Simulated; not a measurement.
Method: DFT PBE, scalar-relativistic, plane waves, PAW. All cells share a 420 eV cutoff and Γ-centred k meshes spaced at most about 0.3 Å⁻¹ (about 0.25 or finer for metals, 2π included). Spin is collinear in cells that carry moments; the others ran without spin or lost their moments.

All energies are static (0 K, no zero-point motion).

Question: Order these relaxed structures of ScGa3Te by energy, lowest first, with the energy over the lowest of them.
A.
(parallel moments up to 0.5 μB)
```
Sc Ga Te
1.0
     5.34061    0.00000    0.00000
     0.00000    5.34061    0.00000
     0.00000    0.00000    5.34061
Sc Ga Te
1 3 1
Direct
  0.50000 0.50000 0.50000
  0.00000 0.50000 0.50000
  0.50000 0.00000 0.50000
  0.50000 0.50000 0.00000
  0.00000 0.00000 0.00000
```

B.
(no moments)
```
Sc Ga Te
1.0
     4.70128    0.00000    0.00000
    -2.35064    4.07143    0.00000
     0.00000    0.00000    6.35994
Sc Ga Te
1 3 1
Direct
  0.00000 0.00000 0.50000
  0.66667 0.33333 0.73977
  0.66667 0.33333 0.26023
  0.33333 0.66667 0.50000
  0.33333 0.66667 0.00000
```

C.
(no moments)
```
Sc Ga Te
1.0
     5.34914    0.00000    0.00000
     0.00000    5.34914    0.00000
     0.00000    0.00000    5.34914
Sc Ga Te
1 3 1
Direct
  0.50000 0.50000 0.50000
  0.50000 0.00000 0.00000
  0.00000 0.50000 0.00000
  0.00000 0.00000 0.50000
  0.00000 0.00000 0.00000
```

Answer: B (0 meV/atom), A (421 meV/atom), C (669 meV/atom). Forms: B P-6m2; A antiperovskite type, Pm-3m; C antiperovskite type, Pm-3m. Counting Ga or Sc atoms around Te (for each partner element, those within 1.25 times its shortest distance or 1.15 times the sum of covalent radii, where it is the nearest in units of that sum or under 1.3; the shortest distance is added where it is long for a bond): B has Te 8 from 3.2 Å; A has Te 12 from 3.8 Å; C has Te 6. All come from invented guesses. The lowest form computed isn't among them: it has space group P6/mmm (No. 191), 30.4 Å³/atom and lies 182 meV/atom below the best shown.

Spin–orbit coupling, which can matter for Te, is left out. The magnetic state reached may not be the lowest. Cells relaxed within their symmetry can be saddle points. Some candidate types were left out of the draw beforehand, so a known form may be missing.
